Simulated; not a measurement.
## Notes on LaH2

```yaml
crystal:
  lattice:
    - [0.00000, 2.86739, 2.86739]
    - [2.86739, 0.00000, 2.86739]
    - [2.86739, 2.86739, 0.00000]
  atoms:
    - { symbol: La, position: [0.00000, 0.00000, 0.00000] }
    - { symbol: H, position: [0.25000, 0.25000, 0.25000] }
    - { symbol: H, position: [0.75000, 0.75000, 0.75000] }
```

Level: PBE, no spin polarisation; 420 eV; 10×10×10 Γ-centred mesh; fermi-dirac occupations (width 0.1 eV); the program, fixed geometry.

Is it stable against the elements?

-0.62 eV an atom against the elements' usual phases (free molecules for gases, crystals otherwise, with no correction for O₂ or N₂), so it is bound against them; other compounds may still compete. Relaxing would lower it.

Describe some of the short contacts.

La–H at 2.48 Å: least valence density 0.20 e/Å³ and ELF 0.17 there. H–H at 2.87 Å: least valence density 0.07 e/Å³ and ELF 0.08 there. These are pseudo-fields; inside the PAW spheres they differ from the all-electron ones.

How is the charge shared?

Bader charges in e: La +1.51, H -0.76. In the mean La gives up most and H takes most.

What happens at the Fermi level?

It is a metal, with about 1.1 states/eV a cell as the mean within 0.25 eV of the Fermi level, mostly La d (81 %).

What does the stress say?

The pressure is -2.2 GPa (compression positive), so with the atoms held at these fractions the cell would first shrink.

Origin: a known structure type with other elements, at an estimated volume, so it need not be a known compound. Caveats: f levels without a U or exact exchange are poorly placed.

Timing: the run behind this (3 atoms in its input) took 13 s on one thread (processor not recorded). The program was a development build.
